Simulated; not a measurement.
All numbers below come from DFT PBE, scalar-relativistic, plane waves, PAW. Settings: cutoff 420 eV, Γ-centred meshes spaced at most about 0.3 Å⁻¹, and about 0.25 Å⁻¹ or finer for metals (2π included), Gaussian smearing. No spin polarisation.

Temperature and zero-point effects are left out.

Question: Order these relaxed structures of CdSe by energy, lowest first, with the energy over the lowest of them.
A. Space group Pmmm (No. 47), orthorhombic, a = 4.079 Å, b = 4.358 Å, c = 10.339 Å. Cd on a site of symmetry mm2 has 4 Se at 2.68–2.70 Å; Cd on a site of symmetry mmm is surrounded by 4 Se at 2.75 Å; Se on a site of symmetry mm2 has 4 Cd at 2.68–2.75 Å; Se on a site of symmetry mmm has 4 Cd at 2.70 Å.
B. Space group P4_2/mmc (No. 131), tetragonal, a = 4.094 Å, c = 7.356 Å. Around Cd lie 4 Se at 2.75 Å; Se is surrounded by 4 Cd at 2.75 Å.

Answer: A (0 meV/atom), B (107 meV/atom). Counting Se atoms around Cd (those within 1.25 times the shortest such distance or 1.15 times the sum of covalent radii): A has Cd 4; B has Cd 4. Both come from invented guesses. The lowest form computed isn't among them: it has the zinc blende type, space group F-43m (No. 216), 29.7 Å³/atom, is reached from a Materials Project cell and lies 202 meV/atom below the best shown.

Cells relaxed within their symmetry can be saddle points. Some types were kept out of the candidates beforehand, so the set may lack a known form.
